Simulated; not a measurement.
The system is VS2.

```
CELL_PARAMETERS angstrom
3.46416 0.00000 0.00000
-1.73208 3.00005 0.00000
0.00000 0.00000 5.58840
ATOMIC_POSITIONS crystal
V 0.00000 0.00000 0.00000
S 0.33333 0.66667 0.25200
S 0.66667 0.33333 0.74800
```

The cell was built by a generator and isn't the measured one.

- Program: an electronic-structure code
- Task: relaxation of cell and atoms
- Functional: revPBE
- Potentials or basis: built-in PAW
- Cutoff: 420 eV (not typed: the program's choice for these potentials)
- k mesh: 7 × 7 × 4
- Occupations: fermi-dirac, width 0.05 eV
- Spin: collinear spin, ferromagnetic start
- Starting moments: [2.0, 0.0, 0.0] μB

At the start: volume 19.36 Å³/atom.

Task: How do energy, volume and symmetry change on relaxing?

Result: It ends after 26 steps and the volume is 25.04 Å³/atom (+29.4 %); space group P-3m1 (No. 164, to 0.05 Å); moment 0.69 μB per cell.

Step by step:
```tsv
step	energy change (eV)	largest force (eV/Å)	volume (Å³)
1	0.0000	0.6817	58.08
2	-0.1906	0.0663	56.50
3	-0.2592	0.1640	55.67
4	-0.2772	0.2658	57.52
5	-0.2857	0.0142	59.83
6	-0.2861	0.0089	59.23
7	-0.2863	0.0002	59.34
8	-0.3012	0.0021	59.34
9	-0.3131	0.0561	61.59
10	-0.3210	0.0341	63.96
11	-0.3224	0.0503	66.40
12	-0.3228	0.0047	66.17
13	-0.3228	0.0002	66.08
14	-0.3279	0.0013	66.08
15	-0.3298	0.0050	67.38
16	-0.3315	0.0383	69.84
17	-0.3317	0.0040	70.23
18	-0.3314	0.0152	71.62
19	-0.3315	0.0000	71.50
20	-0.3316	0.0007	71.33
21	-0.3334	0.0000	71.33
22	-0.3337	0.0031	72.33
23	-0.3336	0.0326	74.79
24	-0.3337	0.0008	74.80
25	-0.3336	0.0002	75.13
26	-0.3345	0.0002	75.13
```

Final structure:
```yaml
crystal:
  lattice:
    - [3.22424, 0.00000, 0.00000]
    - [-1.61212, 2.79227, 0.00000]
    - [0.00000, 0.00000, 8.34449]
  atoms:
    - { symbol: V, position: [0.00000, 0.00000, 0.00000] }
    - { symbol: S, position: [0.33333, 0.66667, 0.17568] }
    - { symbol: S, position: [0.66667, 0.33333, 0.82432] }
```

Caveat: the volume moved by over 15 %; the plane-wave basis is chosen anew once the cell has moved, so the energies of steps on either side of that aren't comparable; this functional lacks dispersion, which binds the layers, so the pressure and a relaxed spacing across them are unreliable, and here the layers came unbound; the PAW data sets come from PBE, with cores solved anew for the run's functional, which leaves a small shift of forces and pressure.

Cost: the revPBE cell relaxation behind this (3 atoms in its input) took 1.9 min of wall time on 2 threads of AMD EPYC 7R43 (Zen 3), with a peak memory of 0.44 GiB. Launch command: `dft run input.yaml --threads 2 --pin off --max-ram 5632MiB --backend cpu --events-out ev --progress --plain --runs-dir out`. The host was shared, and the program was a development build.
